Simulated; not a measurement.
All numbers below come from DFT PBE, scalar-relativistic, plane waves, PAW. Cutoff 420 eV, Γ-centred meshes of about 0.25 Å⁻¹ or finer for metals and 0.3 Å⁻¹ for insulators (2π included), Gaussian smearing. Collinear spin where magnetic atoms keep a moment.

Temperature and zero-point effects are left out.

Two relaxed structures of CrIn2N2:

A. (ferromagnetic moments up to 2.0 μB)

```cif
data_structure
_symmetry_space_group_name_H-M 'P-3m1'
_symmetry_Int_Tables_number 164
_cell_length_a 3.0967
_cell_length_b 3.0967
_cell_length_c 9.0006
_cell_angle_alpha 90.000
_cell_angle_beta 90.000
_cell_angle_gamma 120.000
_cell_volume 74.75
loop_
_atom_site_label
_atom_site_type_symbol
_atom_site_symmetry_multiplicity
_atom_site_Wyckoff_symbol
_atom_site_fract_x
_atom_site_fract_y
_atom_site_fract_z
_atom_site_occupancy
Cr1 Cr 1 a 0.00000 0.00000 0.00000 1
In1 In 2 d 0.66667 0.33333 0.30809 1
N1 N 2 d 0.33333 0.66667 0.11634 1
```

B. (no moments)

```cif
data_structure
_symmetry_space_group_name_H-M 'Fd-3m:1'
_symmetry_Int_Tables_number 227
_cell_length_a 8.5508
_cell_length_b 8.5508
_cell_length_c 8.5508
_cell_angle_alpha 90.000
_cell_angle_beta 90.000
_cell_angle_gamma 90.000
_cell_volume 625.21
loop_
_atom_site_label
_atom_site_type_symbol
_atom_site_symmetry_multiplicity
_atom_site_Wyckoff_symbol
_atom_site_fract_x
_atom_site_fract_y
_atom_site_fract_z
_atom_site_occupancy
Cr1 Cr 8 b 0.00000 0.00000 0.50000 1
In1 In 16 c 0.12500 0.12500 0.12500 1
N1 N 16 d 0.12500 0.62500 0.12500 1
```

Question: Which would you expect to be lower, and how large is the difference?

Answer: A is lower, by 9 meV/atom. A has space group P-3m1 (No. 164), 15.0 Å³/atom and no gap on its mesh; B has space group Fd-3m (No. 227), 15.6 Å³/atom and no gap. Counting N atoms around Cr and In (those within 1.25 times the shortest such distance or 1.15 times the sum of covalent radii; the shortest distance is added where it is long for a bond), A has Cr 6, In 3 and B has Cr 4, In 6 from 3.0 Å. Their magnetic states differ too, which can make part of the margin. Even the lower one lies +0.18 eV/atom against the reference forms of the elements (uncorrected), so neither is stable at this level. Both come from trial cells of a structure search.

The k mesh leaves some 4 meV/atom of noise in the energy of each metallic cell. Weakly bound directions are ill-defined at this level, which has no dispersion term (P-3m1), and this can change margins and order among such cells. Another magnetic order may lie lower. Trial moments fell under 0.15 μB along the way in Fd-3m; another start might hold them. Cells relaxed within their symmetry can be saddle points.

Cost: 3 of the runs behind this (PBE cell relaxation; inputs of 5 to 10 atoms) took 59 s to 6.5 min of wall time each, on one thread of Intel Xeon at 2.5 GHz (Skylake/Cascade Lake). Launch command: `dft run input.yaml --threads 1 --pin off --max-ram 2560MiB --backend cpu --events-out ev --progress --plain --runs-dir out`. The hosts were shared, so the times are rough. The program was a development build.
